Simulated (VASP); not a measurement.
A run of VASP 6.6.1:

The input INCAR:

```
SYSTEM = MgZn2O3
  ALGO = Fast
  EDIFF = 1E-4
  EDIFFG = -0.08
  ENCUT = 520
  GGA = PE
  IBRION = 2
  ISIF = 3
  ISMEAR = 0
  LASPH = .True.
  LCHARG = .False.
  LREAL = .False.
  LWAVE = .False.
  NELM = 60
  NSW = 24
  PREC = Normal
  SIGMA = 0.15
```

KPOINTS

```
k-points
0
Gamma
  4 5 3
  0 0 0
```

File POSCAR:

```
MgZn2O3
1.0
    4.1292652400      0.0000000000      0.0000000000
    0.0000000000      2.9328785200      0.0000000000
   -0.2077334200      0.0000000000      4.9132982600
Mg Zn O
1 2 3
Direct
    0.6958349900      0.5000000000      0.1349670000
    0.4918830100      0.5000000000      0.5072479800
    0.0106330000      0.0000000000      0.9923970100
    0.3042250000      0.5000000000      0.8666930200
    0.2089150000      0.0000000000      0.3682630100
    0.7885080000      0.0000000000      0.6304310000
```

Potentials or basis: VASP PAW PBE potentials, release 64 (Mg, Zn, O).

Command:

```console
$ cat potpaw_PBE.64/Mg/POTCAR potpaw_PBE.64/Zn/POTCAR potpaw_PBE.64/O/POTCAR > POTCAR
$ mpirun -np 1 vasp_std > vasp.out
```

Hardware: 1 thread of Intel(R) Xeon(R) 6975P-C (Granite Rapids), on a shared host.

Q: Estimate the wall time of this run.

A: It took 2 min on 1 thread of Intel(R) Xeon(R) 6975P-C (Granite Rapids), with other jobs on the host, peak memory 0.16 GiB. Counts: scf iterations 184, k points 21, ion steps 24.
